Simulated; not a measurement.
The calculation used DFT PBE, scalar-relativistic, plane waves, PAW. All cells share a 420 eV cutoff and Γ-centred k meshes spaced about 0.3 Å⁻¹ or finer (0.25 for metals, 2π included). No spin polarisation.

All energies are static (0 K, no zero-point motion).

Two forms of Mg3Zr2CuSi3 were relaxed alike.

A.

```cif
data_structure
_symmetry_space_group_name_H-M 'P-62m'
_symmetry_Int_Tables_number 189
_cell_length_a 7.7039
_cell_length_b 7.7039
_cell_length_c 3.1338
_cell_angle_alpha 90.000
_cell_angle_beta 90.000
_cell_angle_gamma 120.000
_cell_volume 161.08
loop_
_atom_site_label
_atom_site_type_symbol
_atom_site_symmetry_multiplicity
_atom_site_Wyckoff_symbol
_atom_site_fract_x
_atom_site_fract_y
_atom_site_fract_z
_atom_site_occupancy
Mg1 Mg 3 f 0.25422 0.00000 0.00000 1
Zr1 Zr 2 c 0.66667 0.33333 0.00000 1
Si1 Si 3 g 0.62540 0.00000 0.50000 1
Cu1 Cu 1 b 0.00000 0.00000 0.50000 1
```

B.

```cif
data_structure
_symmetry_space_group_name_H-M 'P6_3/mcm'
_symmetry_Int_Tables_number 193
_cell_length_a 7.9537
_cell_length_b 7.9537
_cell_length_c 5.9525
_cell_angle_alpha 90.000
_cell_angle_beta 90.000
_cell_angle_gamma 120.000
_cell_volume 326.11
loop_
_atom_site_label
_atom_site_type_symbol
_atom_site_symmetry_multiplicity
_atom_site_Wyckoff_symbol
_atom_site_fract_x
_atom_site_fract_y
_atom_site_fract_z
_atom_site_occupancy
Mg1 Mg 6 g 0.72742 0.00000 0.75000 1
Zr1 Zr 4 d 0.66667 0.33333 0.50000 1
Si1 Si 6 g 0.00000 0.60540 0.25000 1
Cu1 Cu 2 b 0.00000 0.00000 0.50000 1
```

Task: Which is lower in energy, and by how much?

Result: B is lower, by 144 meV/atom. A has space group P-62m (No. 189), 17.9 Å³/atom and no gap on its mesh; B has space group P6_3/mcm (No. 193), 18.1 Å³/atom and no gap. Counting Si atoms around Cu, Mg and Zr (those within 1.25 times the shortest such distance or 1.15 times the sum of covalent radii, 1.27 where that leaves under three; a plus sign parts nearer from farther groups; the shortest distance is added where it exceeds 1.18 times the sum of covalent radii), A has Mg 6 from 3.0 Å, Zr 6, Cu 3 from 2.9 Å and B has Mg 3+2, Zr 6, Cu 6 from 3.5 Å. In A, Mg has 2 Cu at 2.51 Å, 2 Zr at 2.92 Å, 4 Si at 2.99 Å, 2 Mg at 3.13 Å and 2 Si at 3.26 Å; Zr has 6 Si at 2.89 Å, 3 Mg at 2.92 Å and 2 Zr at 3.13 Å; Si has 1 Cu at 2.89 Å, 4 Zr at 2.89 Å, 4 Mg at 2.99 Å, 2 Si at 3.13 Å and 2 Mg at 3.26 Å; Cu is surrounded by 6 Mg at 2.51 Å, 3 Si at 2.89 Å and 2 Cu at 3.13 Å. In B, around Mg lie 2 Cu at 2.63 Å, 3 Si at 2.65–2.78 Å, 2 Si at 3.13 Å and 4 Zr at 3.28 Å; around Zr lie 6 Si at 2.86 Å, 2 Zr at 2.98 Å and 6 Mg at 3.28 Å; Si has 3 Mg at 2.65–2.78 Å, 4 Zr at 2.86 Å, 2 Mg at 3.13 Å, 2 Si at 3.42 Å and 2 Cu at 3.47 Å; Cu has 6 Mg at 2.63 Å, 2 Cu at 2.98 Å and 6 Si at 3.47 Å. Both come from trial cells of a structure search.

Trial moments fell under 0.15 μB along the way in P-62m and P6_3/mcm; another start might hold them. Cells relaxed within their symmetry can be saddle points.

Wall times with 9 to 18 atoms in the input, where recorded: PBE single point (2 runs), 31 to 65 s each; PBE cell relaxation (2 runs), 2.8 to 7.5 min each. They ran on one thread of AMD EPYC 7R43 (Zen 3). Launch command: `dft run input.yaml --threads 1 --pin off --max-ram 2560MiB --backend cpu --events-out ev --progress --plain --runs-dir out`. The times give a sense of scale, and aren't a controlled comparison. The hosts were shared with other jobs. The program was a development build.
